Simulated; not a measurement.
Ribbons are cut from the relaxed WSe2 monolayer (P-3m1, bond 2.57 Å, gap on the mesh 0.00 eV); N counts dimer lines (armchair) or zigzag chains, and the edge energy is per length, the mean of both edges over the sheet.

All numbers below come from DFT PBE, scalar-relativistic, plane waves, PAW.

Cutoff 420 eV, Gaussian smearing of 0.05 eV, energies at zero smearing, symmetry of each start kept, collinear spin where a moment is listed.

```
                                    start atoms k mesh edge energy (eV/Å) period (Å) gap on the mesh (eV) size of the moment (μB per cell) highest filled level or Fermi level under vacuum (eV)
zigzag, N = 4, edge spins started opposed     12  1×1×27              -0.111       3.249                  0.04                              0.00                                                      -
                          armchair, N = 5     15  1×1×10               0.167       5.754                     0                                 -                                                   4.66
```

A dash: not computed, or not clear enough to read.

Spin-orbit coupling is left out, which matters for the bands of heavy elements. The gap is read on a mesh, which can miss the band edges, so it can be too wide.

Gaps under about 0.2 eV rest on few k points and may close between them. Edges run without spin may have a lower magnetic state.

Timing: 3 timed runs behind this (PBE cell relaxation; inputs of 3 to 15 atoms) took 15 s to 35 min of wall time each, on 4 threads of Arm Neoverse V1 or Intel Xeon at 2.5 GHz (Skylake/Cascade Lake). Launch command: `dft run input.yaml --threads 4 --pin off --max-ram 11264MiB --backend cpu --events-out ev --progress --plain --runs-dir out`. The hosts were shared, and the program was a development build.
